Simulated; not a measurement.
Theory: DFT PBE, scalar-relativistic, plane waves, PAW. All cells share a 420 eV cutoff and Γ-centred k meshes spaced about 0.3 Å⁻¹ or finer (0.25 for metals, 2π included). No spin polarisation.

Relaxed structures of LiGe4N3, with energies over the first row. Coordination counts N atoms around Ge and Li (those within 1.25 times the shortest such distance or 1.15 times the sum of covalent radii; a slash parts the counts of unlike sites).

```csv
#,form,sites,V (Å³/atom),coordination,ΔE (meV/atom)
1,R-3m,"Li 3b; Ge 6c, 6c; N 6c, 3a",13.0,"Li 6, Ge 3",0
2,P-3m1,"Li 1a; Ge 2d, 2d; N 2d, 1b",13.3,"Li 6, Ge 3",10
```

A further structure, relaxed alike:

```yaml
crystal:
  lattice:
    - [5.09316, 0.00000, 0.00000]
    - [0.00000, 3.08905, 0.00000]
    - [-1.74479, 0.00000, 7.46461]
  atoms:
    - { symbol: Li, position: [0.38138, 0.00000, 0.55222] }
    - { symbol: Ge, position: [0.99276, 0.00000, 0.75375] }
    - { symbol: Ge, position: [0.18491, 0.50000, 0.15945] }
    - { symbol: Ge, position: [0.56771, 0.50000, 0.86934] }
    - { symbol: Ge, position: [0.72270, 0.00000, 0.31469] }
    - { symbol: N, position: [0.55484, 0.50000, 0.14155] }
    - { symbol: N, position: [0.97316, 0.50000, 0.92625] }
    - { symbol: N, position: [0.10613, 0.00000, 0.28275] }
```

**Question.** Place it among the others.

**Answer.** It is the lowest, 63 meV/atom below row 1, with space group Pm (No. 6) and 14.7 Å³/atom. Counting N atoms around Ge and Li, this cell has Li 1, Ge 2/3/4 and row 1 has Li 6, Ge 3. Li is surrounded by 1 N at 2.22 Å; Ge on its first site has 2 N at 2.05 Å; Ge on its second site has 4 N at 1.87–1.92 Å; around N on its first site lie 1 Ge at 1.92 Å and 3 Ge at 2.09–2.10 Å; 4 more sites not described.

Even the lowest cell shown lies +0.11 eV/atom against the elements' standard structures at this level. The k mesh leaves some 4 meV/atom of noise in the energy of each metallic cell. Weakly bound directions are ill-defined at this level, which has no dispersion term (R-3m, P-3m1), and this can change margins and order among such cells. The further cell has imaginary phonons (to 75i cm⁻¹ on its k mesh, which matters in a metal), so it may be a saddle point. A kick in its own cell came back all the same. Other cells relaxed within their symmetry can be saddle points. Some types were kept out of the candidates beforehand, so the set may lack a known form.

Wall-clock times, where recorded: PBE cell relaxation (3 runs, 8 atoms), 2.4 to 4.4 min each on one thread; PBE phonon run, 32 min on 3 threads. They ran on Intel Xeon at 2.7 GHz. Launch command of the longest: `dft run input.yaml --threads 3 --pin off --max-ram 7680MiB --backend cpu --events-out ev --progress --plain --runs-dir out`. The times give a sense of scale, and aren't a controlled comparison. The hosts were shared with other jobs. The program was a development build.
